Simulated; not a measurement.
Theory: DFT PBE, scalar-relativistic, plane waves, PAW. All cells share a 420 eV cutoff and Γ-centred k meshes spaced about 0.3 Å⁻¹ or finer (0.25 for metals, 2π included). No spin polarisation.

Temperature and zero-point effects are left out.

Two relaxed structures of SnC2:

1.

```
Sn C
1.0
     4.32661    0.00000    0.00000
     0.00000    5.44350    0.00000
     0.00000    0.00000    3.44022
Sn C
2 4
Cartesian
  0.0000 0.0000 0.0000
  2.1633 2.7218 1.7201
  0.5189 2.3106 0.0000
  3.8077 3.1329 0.0000
  2.6822 0.4111 1.7201
  1.6444 5.0324 1.7201
```

2.

```
Sn C
1.0
     1.73753    1.00316    3.91679
    -1.73753    1.00316    3.91679
     0.00000   -2.00632    3.91679
Sn C
1 2
Direct
  0.50000 0.50000 0.50000
  0.05631 0.05631 0.05631
  0.94369 0.94369 0.94369
```

Question: Which is lower in energy, and by how much?

Answer: Cell 2 is lower, by 28 meV/atom. Cell 1 has the marcasite type, space group Pnnm (No. 58), 13.5 Å³/atom and no gap on its mesh; cell 2 has space group R-3m (No. 166), 13.7 Å³/atom and no gap. Cell 1 and cell 2 both hold C–C pairs. Even the lower one lies +1.00 eV/atom against the reference forms of the elements (uncorrected), so neither is stable at this level. In cell 1, Sn has 6 C at 2.37–2.41 Å; around C lie 1 C at 1.32 Å and 3 Sn at 2.37–2.41 Å. In cell 2, Sn is surrounded by 6 C at 2.39 Å; C has 1 C at 1.32 Å and 3 Sn at 2.39 Å. Both come from trial cells of a structure search, whose lowest cell (P1, 20.5 Å³/atom) lies 0.93 eV/atom below the lower of the two.

The k mesh leaves some 4 meV/atom of noise in the energy of each metallic cell. Cells relaxed within their symmetry can be saddle points. Some candidate types were left out of the draw beforehand, so a known form may be missing.

Time and hardware: 3 of the runs behind this (PBE cell relaxation; inputs of 3 to 18 atoms) needed 35 s to 6.5 min of wall time each, on 1 to 4 threads of Intel Xeon Platinum 8259CL (Skylake/Cascade Lake). Launch command of the longest: `dft run input.yaml --threads 4 --pin off --max-ram 10240MiB --backend cpu --events-out ev --progress --plain --runs-dir out`. The hosts were shared, and the program was a development build.
